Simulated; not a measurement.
Level of theory: DFT PBE, scalar-relativistic, plane waves, PAW. Cutoff 420 eV, Γ-centred meshes of about 0.25 Å⁻¹ or finer for metals and 0.3 Å⁻¹ for insulators (2π included), Gaussian smearing. No spin polarisation.

All energies are static (0 K, no zero-point motion).

Compare these two cells of Zn₂SnN, each relaxed at this level.

A.

```cif
data_structure
_symmetry_space_group_name_H-M 'P3m1'
_symmetry_Int_Tables_number 156
_cell_length_a 3.3307
_cell_length_b 3.3307
_cell_length_c 7.6123
_cell_angle_alpha 90.000
_cell_angle_beta 90.000
_cell_angle_gamma 120.000
_cell_volume 73.13
loop_
_atom_site_label
_atom_site_type_symbol
_atom_site_symmetry_multiplicity
_atom_site_Wyckoff_symbol
_atom_site_fract_x
_atom_site_fract_y
_atom_site_fract_z
_atom_site_occupancy
Zn1 Zn 1 c 0.66667 0.33333 0.24360 1
Zn2 Zn 1 a 0.00000 0.00000 0.54524 1
Sn1 Sn 1 a 0.00000 0.00000 0.95041 1
N1 N 1 c 0.66667 0.33333 0.49715 1
```

B.

```cif
data_structure
_symmetry_space_group_name_H-M 'I-42d'
_symmetry_Int_Tables_number 122
_cell_length_a 5.8905
_cell_length_b 5.8905
_cell_length_c 8.6371
_cell_angle_alpha 90.000
_cell_angle_beta 90.000
_cell_angle_gamma 90.000
_cell_volume 299.69
loop_
_atom_site_label
_atom_site_type_symbol
_atom_site_symmetry_multiplicity
_atom_site_Wyckoff_symbol
_atom_site_fract_x
_atom_site_fract_y
_atom_site_fract_z
_atom_site_occupancy
Zn1 Zn 8 d 0.75000 0.60544 0.37500 1
Sn1 Sn 4 b 0.50000 0.00000 0.25000 1
N1 N 4 a 0.00000 0.00000 0.00000 1
```

Question: Which is lower in energy, and by how much?

Answer: B is lower, by 20 meV/atom. A has space group P3m1 (No. 156), 18.3 Å³/atom and no gap on its mesh; B has space group I-42d (No. 122), 18.7 Å³/atom and no gap. Counting Sn or Zn atoms around N (for each partner element, those within 1.25 times its shortest distance or 1.15 times the sum of covalent radii, where it is the nearest in units of that sum or under 1.3), A and B both have N 4. Even the lower one lies +0.20 eV/atom against the reference forms of the elements (uncorrected), so neither is stable at this level. Both come from trial cells of a structure search.

The k mesh leaves some 4 meV/atom of noise in the energy of each metallic cell. In P3m1 an odd number of electrons in the primitive cell allows no gap without spin; a larger cell or a magnetic state could open one. With atoms moved at random, A came back. B had no clear such test and can be a saddle point.

Cost: of two of the runs behind this (PBE cell relaxation; inputs of 4 to 8 atoms), the shorter needed 92 s of wall time and the longer 1.8 min, on one thread of Arm Neoverse V1. Launch command: `dft run input.yaml --threads 1 --pin off --max-ram 2560MiB --backend cpu --events-out ev --progress --plain --runs-dir out`. The hosts were shared, and the program was a development build.
